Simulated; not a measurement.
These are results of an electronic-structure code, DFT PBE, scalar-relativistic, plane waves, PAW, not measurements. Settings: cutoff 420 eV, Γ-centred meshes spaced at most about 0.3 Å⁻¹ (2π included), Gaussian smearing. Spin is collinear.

All energies are static (0 K, no zero-point motion).

Two relaxed structures of CaCoC4N4:

1. (parallel moments up to 2.0 μB)

Space group P-43m (No. 215). a = 6.292 Å, b = 6.292 Å, c = 6.292 Å, α = 90.00°, β = 90.00°, γ = 90.00°
```tsv
atom	site	symmetry	x	y	z
Ca	1b	-43m	0.5000	0.5000	0.5000
Co	1a	-43m	0.0000	0.0000	0.0000
C	4e	.3m	0.1770	0.1770	0.1770
N	4e	.3m	0.2845	0.2845	0.2845
```

2. (parallel moments up to 2.3 μB)

Space group P-43m (No. 215). a = 6.457 Å, b = 6.457 Å, c = 6.457 Å, α = 90.00°, β = 90.00°, γ = 90.00°
| atom | site | symmetry | x | y | z |
| --- | --- | --- | --- | --- | --- |
| Ca | 1a | -43m | 0.0000 | 0.0000 | 0.0000 |
| Co | 1b | -43m | 0.5000 | 0.5000 | 0.5000 |
| C | 4e | .3m | 0.2238 | 0.2238 | 0.2238 |
| N | 4e | .3m | 0.3284 | 0.3284 | 0.3284 |

Problem. Which placement of the atoms is lower in energy, and by how much?

Solution. Cell 1 is lower, by 160 meV/atom. The two share one framework of sites and differ in which element sits where. Cell 1 has space group P-43m (No. 215), 24.9 Å³/atom and a gap of 1.58 eV on its mesh; cell 2 has space group P-43m (No. 215), 26.9 Å³/atom and a gap of 1.53 eV. The shortest distance is 1.17 Å (C–N) in cell 1 and 1.17 Å (C–N) in cell 2. The denser one is the lower, and pressure would at first widen the difference. Even the lower one lies +0.04 eV/atom against the reference forms of the elements (uncorrected), a margin that errors in the energy of the gaseous reference can exceed. In cell 1, Ca has 4 N at 2.35 Å; Co has 4 C at 1.93 Å; C has 1 N at 1.17 Å and 1 Co at 1.93 Å; N is surrounded by 1 C at 1.17 Å and 1 Ca at 2.35 Å. In cell 2, Ca has 4 C at 2.50 Å; around Co lie 4 N at 1.92 Å; C is surrounded by 1 N at 1.17 Å and 1 Ca at 2.50 Å; N is surrounded by 1 C at 1.17 Å and 1 Co at 1.92 Å. Both come from invented guesses.

Kohn–Sham gaps at this level usually fall short of measured ones. Another magnetic order may lie lower. Cells relaxed within their symmetry can be saddle points.
